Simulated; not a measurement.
Method: DFT PBE, scalar-relativistic, plane waves, PAW. Settings: cutoff 420 eV, Γ-centred meshes spaced at most about 0.3 Å⁻¹ (2π included), Gaussian smearing. No spin polarisation.

All energies are static (0 K, no zero-point motion).

Two forms of SnGe3Te4 were relaxed alike.

A.

```yaml
crystal:
  lattice:
    - [4.30472, 2.48533, 3.73375]
    - [-4.30472, 2.48533, 3.73375]
    - [0.00000, -4.97067, 3.73375]
  atoms:
    - { symbol: Sn, position: [0.50867, 0.50867, 0.50867] }
    - { symbol: Ge, position: [0.98927, 0.49024, 0.98927] }
    - { symbol: Ge, position: [0.49024, 0.98927, 0.98927] }
    - { symbol: Ge, position: [0.98927, 0.98927, 0.49024] }
    - { symbol: Te, position: [0.52933, 0.02072, 0.52933] }
    - { symbol: Te, position: [0.02072, 0.52933, 0.52933] }
    - { symbol: Te, position: [0.02719, 0.02719, 0.02719] }
    - { symbol: Te, position: [0.52933, 0.52933, 0.02072] }
```

B.

```yaml
crystal:
  lattice:
    - [6.19032, -4.30439, 0.00000]
    - [6.19032, 4.30439, 0.00000]
    - [-0.19866, 0.00000, 4.43805]
  atoms:
    - { symbol: Sn, position: [0.00158, 0.00158, 0.49270] }
    - { symbol: Ge, position: [0.99305, 0.49644, 0.01837] }
    - { symbol: Ge, position: [0.50001, 0.50001, 0.50311] }
    - { symbol: Ge, position: [0.49644, 0.99305, 0.01837] }
    - { symbol: Te, position: [0.75366, 0.27558, 0.95379] }
    - { symbol: Te, position: [0.75537, 0.75537, 0.44744] }
    - { symbol: Te, position: [0.26632, 0.26632, 0.44444] }
    - { symbol: Te, position: [0.27558, 0.75366, 0.95379] }
```

Question: Which arrangement of the elements on these sites is preferred, and by what margin?

Answer: B is lower, by 7 meV/atom. The two share one framework of sites and differ in which element sits where. A has Sn and Ge ordered on rock salt sites, space group R3m (No. 160), 30.0 Å³/atom and a gap of 0.14 eV on its mesh; B has Sn and Ge ordered on rock salt sites, space group Cm (No. 8), 29.6 Å³/atom and a gap of 0.42 eV. Counting Te atoms around Ge and Sn (those within 1.25 times the shortest such distance or 1.15 times the sum of covalent radii, 1.27 where that leaves under three; a plus sign parts nearer from farther groups), A and B both have Sn 6, Ge 3+3. In A, Sn is surrounded by 6 Te at 3.03–3.20 Å; around Ge lie 3 Te at 2.86–2.88 Å and 3 Te at 3.37–3.39 Å; around Te on a site of symmetry m lie 2 Ge at 2.86 Å, 2 Sn at 3.03–3.20 Å and 2 Ge at 3.39 Å; 1 more site not described. In B, Sn is surrounded by 3 Te at 3.04–3.05 Å and 3 Te at 3.29 Å; Ge on a site of symmetry 1 is surrounded by 3 Te at 2.85–2.88 Å and 3 Te at 3.32–3.37 Å; Te on a site of symmetry 1 has 2 Ge at 2.85–2.87 Å, 1 Sn at 3.04 Å, 2 Ge at 3.20–3.37 Å and 1 Sn at 3.29 Å; 3 more sites not described. Both come from invented guesses.

These runs have no spin–orbit coupling, which can matter for Te. Kohn–Sham gaps at this level usually fall short of measured ones. The missing spin–orbit coupling can work the other way here. Cells relaxed within their symmetry can be saddle points.
